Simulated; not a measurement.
# TlCl (Pm-3m): G0W0 and the choice of datasets

```xyz
2
Lattice="3.8000 0.0000 0.0000 0.0000 3.8000 0.0000 0.0000 0.0000 3.8000" Properties=species:S:1:pos:R:3 pbc="T T T"
Tl    0.0000    0.0000    0.0000
Cl    1.9000    1.9000    1.9000
```

Held fixed:

| Item | Value |
| --- | --- |
| orbitals | PBE |
| k mesh | 4×4×4 |
| empty bands | 353 |
| response cutoff | 200 eV |
| frequencies | contour deformation |
| q → 0 term | analytic weight of Carrier, Rohra and Görling |
| band sums | cut at the band count |
| spin-orbit coupling | off |

The gap is read direct at k = (0, 0, -0.5), linearised, between the Kohn-Sham band edges among the points solved. ε∞ is the electronic dielectric constant on this mesh.

Task: Taking all-electron, 3630 eV as the reference, which of the others (hard PAW, 700 eV; hand-made PAW, accurate, 900 eV; hand-made PAW, 660 eV; JTH PAW, 700 eV; soft PAW (1st gen.), 420 eV; norm-conserving, 820 eV) gives the gap farthest from it?

Result: Farthest from all-electron, 3630 eV in the G0W0 gap: norm-conserving, 820 eV (+0.21 eV). The nearest differs by 0.010 eV.

```json
{"datasets, wave cutoff": "all-electron, 3630 eV", "KS gap (eV)": "2.00", "G0W0 gap (eV)": "3.15", "ε∞": "5.8"}
{"datasets, wave cutoff": "hard PAW, 700 eV", "KS gap (eV)": "2.01", "G0W0 gap (eV)": "3.14", "ε∞": "5.8"}
{"datasets, wave cutoff": "hand-made PAW, accurate, 900 eV", "KS gap (eV)": "2.01", "G0W0 gap (eV)": "3.14", "ε∞": "5.8"}
{"datasets, wave cutoff": "hand-made PAW, 660 eV", "KS gap (eV)": "2.01", "G0W0 gap (eV)": "3.14", "ε∞": "5.8"}
{"datasets, wave cutoff": "JTH PAW, 700 eV", "KS gap (eV)": "2.01", "G0W0 gap (eV)": "3.25", "ε∞": "5.8"}
{"datasets, wave cutoff": "soft PAW (1st gen.), 420 eV", "KS gap (eV)": "2.01", "G0W0 gap (eV)": "3.21", "ε∞": "5.8"}
{"datasets, wave cutoff": "norm-conserving, 820 eV", "KS gap (eV)": "2.01", "G0W0 gap (eV)": "3.36", "ε∞": "5.8"}
```

The cell is a model at fixed atoms and needn't be the relaxed known crystal. Soft PAW datasets can miss an all-electron G0W0 gap by more than 5 %. With norm-conserving pseudopotentials the core–valence exchange is only approximate, which can shift gaps by tenths of an eV and RPA lattice constants by most of a per cent. Points k are given in fractions of the reciprocal vectors. The mesh is coarse, so these are values at the stated settings, not converged ones. Band sums or response are cut, so the gap isn't at its basis limit. Filled d shells converge slowest, and with PAW files the limit can differ from the all-electron one by tenths of an eV. The gap is read on the mesh, and the crystal's band edges can lie off it. Meshes this coarse can overestimate the dielectric constant by a tenth and more.
